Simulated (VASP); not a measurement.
The system is InGaAs2.

```
Ga In As
1.0
    -5.84485    0.00000    5.84485
    -5.84485   -5.84485    0.00000
     0.00000   -5.84485    5.84485
Ga In As
4 4 8
Direct
  0.00000 0.50000 0.00000
  0.00000 0.00000 0.00000
  0.00000 0.50000 0.50000
  0.50000 0.00000 0.00000
  0.00000 0.00000 0.50000
  0.50000 0.50000 0.00000
  0.50000 0.50000 0.50000
  0.50000 0.00000 0.50000
  0.12500 0.12500 0.12500
  0.12500 0.62500 0.12500
  0.12500 0.12500 0.62500
  0.12500 0.62500 0.62500
  0.62500 0.12500 0.12500
  0.62500 0.62500 0.12500
  0.62500 0.12500 0.62500
  0.62500 0.62500 0.62500
```

The cell was built by a generator and needn't be a form met in nature.

```yaml
Program: VASP 6.6.1
Task: relaxation of cell and atoms
Functional: PBEsol
Potentials_or_basis: VASP PAW PBE potentials, release 64 (Ga_d, In_d, As)
Cutoff: 600 eV
k_mesh: 6 × 6 × 6
Occupations: gaussian, width 0.03 eV
Spin: no spin polarisation
```

At the start: pressure 1.9 GPa; volume 24.96 Å³/atom.

Question: Where does the relaxation end?

Answer: Over 10 steps the energy falls by 37.3 meV/atom and the volume is 25.42 Å³/atom (+1.9 %); space group Ima2 (No. 46, to 0.05 Å).

Step by step:
```
step  energy change (eV)  largest force (eV/Å)  pressure (GPa)  volume (Å³)
   1              0.0000                1.3897            1.93       399.35
   2             -0.4674                0.5111           -1.23       417.00
   3             -0.4735                0.4291           -1.55       419.24
   4             -0.5918                0.1116           -0.13       407.87
   5             -0.5928                0.1115            0.09       406.62
   6             -0.5928                0.1141            0.03       406.87
   7             -0.5955                0.0460           -0.02       407.03
   8             -0.5959                0.0334           -0.03       407.11
   9             -0.5959                0.0342           -0.03       407.12
  10             -0.5962                0.0091            0.01       406.78
```

Final structure:
```
Ga In As
1.0
    -5.88455    0.00251    5.87366
    -5.88204   -5.88204    0.00000
     0.00251   -5.88455    5.87366
Ga In As
4 4 8
Direct
  0.99987 0.50013 0.99987
  0.99987 0.00013 0.99987
  0.00030 0.49983 0.50003
  0.50003 0.99983 0.00030
  0.00111 0.99995 0.49900
  0.49900 0.49995 0.00111
  0.49926 0.50074 0.49926
  0.49926 0.00074 0.49926
  0.12974 0.12954 0.11118
  0.11118 0.62954 0.12974
  0.11512 0.13494 0.63476
  0.11512 0.61518 0.63476
  0.63476 0.11518 0.11512
  0.63476 0.63494 0.11512
  0.61987 0.11969 0.64075
  0.64075 0.61969 0.61987
```

Caveat: the PAW data sets were made with another functional, which shifts forces and pressure a little.

Run time: the PBEsol cell relaxation behind this (16 atoms in its input) took 81 min of wall time on one NVIDIA H100 GPU, with one MPI rank of AMD EPYC 7R13 (Zen 3). Launch command: `mpirun -np 1 vasp_std > vasp.out`. The host and GPU were shared with other jobs, which can slow a run.
